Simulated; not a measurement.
Theory: DFT PBE, scalar-relativistic, plane waves, PAW. Settings: cutoff 420 eV, Γ-centred meshes spaced at most about 0.3 Å⁻¹, and about 0.25 Å⁻¹ or finer for metals (2π included), Gaussian smearing. No spin polarisation.

All energies are static (0 K, no zero-point motion).

Task: Order these relaxed structures of Ta3AlN4 by energy, lowest first, with the energy over the lowest of them.
A. Space group P-3m1 (No. 164), trigonal, a = 2.911 Å, c = 11.282 Å. Around Ta on a site of symmetry -3m lie 6 N at 2.23 Å and 8 Ta at 2.91–2.96 Å; Ta on a site of symmetry 3m is surrounded by 6 N at 2.25–2.26 Å, 1 Al at 2.68 Å and 7 Ta at 2.91–2.96 Å; Al is surrounded by 6 N at 2.05 Å and 2 Ta at 2.68 Å; N on its first site is surrounded by 3 Al at 2.05 Å and 3 Ta at 2.26 Å; 1 more site not described.
B. Space group Cmmm (No. 65), orthorhombic, a = 6.341 Å, b = 8.688 Å, c = 2.978 Å. Ta on a site of symmetry mmm is surrounded by 6 N at 2.32–2.33 Å, 10 Ta at 2.98–3.07 Å and 2 Al at 3.17 Å; Ta on a site of symmetry 2/m has 6 N at 2.18 Å, 8 Ta at 2.98–3.17 Å and 4 Al at 3.07 Å; Al is surrounded by 6 N at 2.03 Å, 2 Al at 2.98 Å and 10 Ta at 3.07–3.17 Å; N on a site of symmetry m2m has 1 Al at 2.03 Å, 4 Ta at 2.18 Å and 1 Ta at 2.32 Å; 1 more site not described.

Result: A (0 meV/atom), B (33 meV/atom). Counting N atoms around Al and Ta (those within 1.25 times the shortest such distance or 1.15 times the sum of covalent radii): A has Ta 6, Al 6; B has Ta 6, Al 6. Both come from invented guesses. The lowest form computed isn't among them: it has Ta and Al ordered on tungsten carbide sites, space group P-6m2 (No. 187), 10.5 Å³/atom and lies 53 meV/atom below the best shown.

Spin–orbit coupling, which can matter for Ta, is left out. Cells relaxed within their symmetry can be saddle points. Some candidate types were left out of the draw beforehand, so a known form may be missing.
